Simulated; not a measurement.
**LaSi (FeB type): equation of state**

One table from this session's results is given with a row withheld; the runs are named, their logs left out.

Method: DFT r²SCAN, scalar-relativistic, plane waves, PAW.

2 further runs of the same task are left out: 2 that didn't finish.

### The structure to begin with

It takes space group Pnma (No. 62, orthorhombic). The conventional cell has a = 8.494 Å, b = 4.010 Å, c = 6.074 Å, α = 90.00°, β = 90.00°, γ = 90.00°. La (site symmetry m) is surrounded by 7 Si at 3.16 to 3.31 Å. Si (site symmetry m) has 2 Si at 2.51 Å and 7 La at 3.16 to 3.31 Å as nearest neighbours.

Structure file:

```
La Si
1.0
     8.49418    0.00000    0.00000
     0.00000    4.01028    0.00000
     0.00000    0.00000    6.07376
La Si
4 4
Direct
  0.82000 0.25000 0.11336
  0.32000 0.25000 0.38664
  0.18000 0.75000 0.88664
  0.68000 0.75000 0.61336
  0.96689 0.25000 0.61593
  0.46689 0.25000 0.88407
  0.03311 0.75000 0.38407
  0.53311 0.75000 0.11593
```

An earlier run at r²SCAN left this cell at 25.862 Å³/atom and 0.02 GPa (4×8×6 mesh).

Volume factors to run: 0.980, 1.020, 0.960, 1.040, 1.070.

Set-up of the first run:

input.yaml reads:

```yaml
crystal:
  lattice:
    - [8.4371683369, 0.0, 0.0]
    - [0.0, 3.983364058, 0.0]
    - [0.0, 0.0, 6.0329959857]
  atoms:
    - { symbol: La, position: [0.8200046519, 0.25, 0.1133621997] }
    - { symbol: La, position: [0.3200046519, 0.25, 0.3866378003] }
    - { symbol: La, position: [0.1799953481, 0.75, 0.8866378003] }
    - { symbol: La, position: [0.6799953481, 0.75, 0.6133621997] }
    - { symbol: Si, position: [-0.0331131426, 0.25, 0.6159307731] }
    - { symbol: Si, position: [0.4668868574, 0.25, 0.8840692269] }
    - { symbol: Si, position: [1.0331131426, 0.75, 0.3840692269] }
    - { symbol: Si, position: [0.5331131426, 0.75, 0.1159307731] }
basis:
  ecutwfc: 500
  ecutrho_ratio: 4
kpoints:
  mp_grid: { grid: [4, 8, 6] }
hamiltonian:
  xc: r2scan
scf:
  occupations: { method: gaussian, width: 0.05 }
output:
  forces: true
  stress: true
  eigenvalues: true
relax:
  f_tol: 0.01
  max_steps: 40
  cell: { stress_tol: 0.1, fix: [volume] }
```

On the command line:

```bash
$ dft run input.yaml --threads 4 --pin off --max-ram 8192MiB --backend cpu --events-out ev --progress --plain --runs-dir out
```

Steps of the session up to this table: Volume × 0.980; At 1.020 of the relaxed volume; Scaling the volume by 0.960; At 1.040 of the relaxed volume; Volume × 1.070.

One table of the session follows, with a row left open; its other results are not shown here.

It belongs to the step «Energy and pressure against volume». 

| volume (Å³/atom) | energy (meV/atom) | pressure (GPa) |
| --- | --- | --- |
| 24.828 | 9.78 | 3.13 |
| 25.345 | 2.35 | 1.50 |
| 25.862 | 0.00 | 0.02 |
| 26.379 | ? | ? |
| 26.897 | 8.60 | -2.55 |
| 27.672 | 25.03 | -4.16 |

Estimate the missing values for volume (Å³/atom) = 26.379.

Worked estimate for «energy (meV/atom)». A straight line through the neighbours (25.862, 0.00) and (26.897, 8.60) gives 0.00 + (8.60 − 0.00) × (26.379 − 25.862) / (26.897 − 25.862) = 4.30; a parabola fitted to 4 rows on both sides gives 2.30.

The run gave: energy (meV/atom): 2.23; pressure (GPa): -1.33. In «energy (meV/atom)» the line misses by +2.07 and the parabola by +0.07.

Wall times with 8 atoms in the input, where recorded: r2SCAN fixed-volume relaxation (5 runs), 15 to 20 s each; r2SCAN single point, 31 s. They ran on 4 threads of AMD EPYC 9R45 (Zen 5). The times give a sense of scale, and aren't a controlled comparison. The hosts were shared with other jobs. The program was a development build.
